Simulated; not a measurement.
Is this structure of Al2ZnSe4 stable?

Atoms and cell were relaxed at zero pressure (6.3 % in volume from the start). The relaxed cell:

```
Se Al Zn
1.0
     0.00000    5.62947    0.00000
     5.62947    0.00000    0.00000
     2.81474    2.81474   -5.48663
Se Al Zn
4 2 1
Direct
  0.38029 0.39472 0.73592
  0.60528 0.11621 0.26408
  0.88379 0.86936 0.73592
  0.13064 0.61971 0.26408
  0.75000 0.25000 0.50000
  0.50000 0.50000 0.00000
  0.00000 0.00000 0.00000
```

Space group I-4 (No. 82); conventional cell a = 5.629 Å, b = 5.629 Å, c = 10.973 Å, α = 90.00°, β = 90.00°, γ = 90.00°.

Computed with plane-wave PAW DFT: PBE, 420 eV cutoff, 5×5×5 Γ-centred mesh, fermi-dirac occupations of width 0.038 eV. Spin: none; no U, no spin-orbit coupling.

Question: Where does it lie against the elements?

Answer: -0.833 eV an atom at 0 K against the elements' lowest computed crystals and the free molecules of gases, with no empirical correction.

Question: Does it lie on the convex hull?

Answer: Among the phases that we computed and relaxed alike, the lowest mixture with other formulas is 71 % Al2Se3 + 29 % ZnSe (shares of atoms). The cell lies 27 meV an atom below it, so this formula doesn't split. No lower structure of the same formula is in the table beyond the error of 20 meV, so it is stable at this level.

The start was: a known structure type with other elements put in, at an estimated volume. An invented cell need not be a known compound.

Caveats: differences under 20 meV an atom lie within the error of meshes and cutoff; the relaxation keeps the start's symmetry, so a distorted cell may lie lower.

Timing: the run behind this (7 atoms in its input) needed 1.9 min (wall time) on 2 threads (processor not recorded). The command was `dft run input.yaml --threads 2 --pin off --max-ram 3584MiB --backend cpu --events-out ev --progress --plain --runs-dir out`. The program was a development build.
